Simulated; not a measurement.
## A series in volume per atom on CO2

Equation of state of a cubic crystal from periodic Kohn-Sham density functional theory without spin; pressure of the converged LAPW basis. The results are calculated, by a development build.

Cell of the first row (space group Fm-3m, No. 225):
```
CO2
1.0
      0.0000     2.1875     2.1875
      2.1875     0.0000     2.1875
      2.1875     2.1875     0.0000
C O
1 2
Direct
  0.00000 0.00000 0.00000
  0.25000 0.25000 0.25000
  0.75000 0.75000 0.75000
```

Settings of every row: formula CO2; structure type fluorite; functional r2SCAN; spin treatment none; k mesh 13x13x13; occupation method fermi-dirac; occupation width 0.1 eV; datasets all-electron LAPW; dirac inner shells no; nucleus point.

Limits: a cubic model structure, not a phase known at ambient conditions.

```
row  volume per atom (Å³)  pressure (GPa)  energy above lowest point (meV/atom)
  1                 6.978          12.556                                 15.65
  2                 7.206           5.321                                   3.1
  3                 7.433          -0.784                                     0
  4                 7.661               ?                                     ?
  5                 7.888         -10.213                                 16.41
```

Question: what pressure and energy above lowest point should row 4 give?

Worked fit of pressure. Take u = (V_r/V)^(2/3) − 1 with V_r = 7.3195 Å³ an atom, which is twice the finite (Eulerian) strain; such expansions in the strain, on which the Birch-Murnaghan equation of state is built, carry the rest volume and the bulk modulus. The shown rows have u = 0.03237, 0.01047, -0.01021, -0.04864. Least squares give pressure = 2.1403 + 294.706 × u + 837.2 × u² GPa; a straight line predicts inner rows, each left out in turn, worse (root mean square 0.86 against 0.0067 GPa). The rows lie off it by -0.001, 0.003, -0.003, 0.001. The pressure vanishes at u = -0.0074, or V = 7.402 Å³ an atom, and there the bulk modulus at fixed shape and fractions is B = −V dP/dV = (2/3)(1 + u) dP/du = 187 GPa. The withheld row has u = -0.02994, so the fit gives 2.1403 + 294.706 × (-0.02994) + 837.2 × (-0.02994)² = -5.933 GPa.

The calculation gave -5.917 GPa. The fit lies 0.016 GPa (0.07 % of the column's range) below it; its largest miss of a shown row is 0.003 GPa.

Worked fit of energy above lowest point. Take u = (V_r/V)^(2/3) − 1 with V_r = 7.3195 Å³ an atom, which is twice the finite (Eulerian) strain; such expansions in the strain, on which the Birch-Murnaghan equation of state is built, carry the rest volume and the bulk modulus. The shown rows have u = 0.03237, 0.01047, -0.01021, -0.04864. Least squares give energy above lowest point = 0.484 + 150.22 × u + 9822.3 × u² meV/atom; a straight line predicts inner rows, each left out in turn, worse (root mean square 10 against 0.067 meV/atom). The rows lie off it by 0.01, -0.03, 0.03, -0.01. Its lowest point lies at u = -0.0076, or V = 7.404 Å³ an atom, and the curvature there gives the bulk modulus at fixed shape and fractions, B = (4/9)(1 + u)² E″(u)/V = 186 GPa. The withheld row has u = -0.02994, so the fit gives 0.484 + 150.22 × (-0.02994) + 9822.3 × (-0.02994)² = 4.79 meV/atom.

The calculation gave 4.86 meV/atom. The fit lies 0.07 meV/atom (1.4 % of the value, 0.43 % of the column's range) below it; its largest miss of a shown row is 0.03 meV/atom.
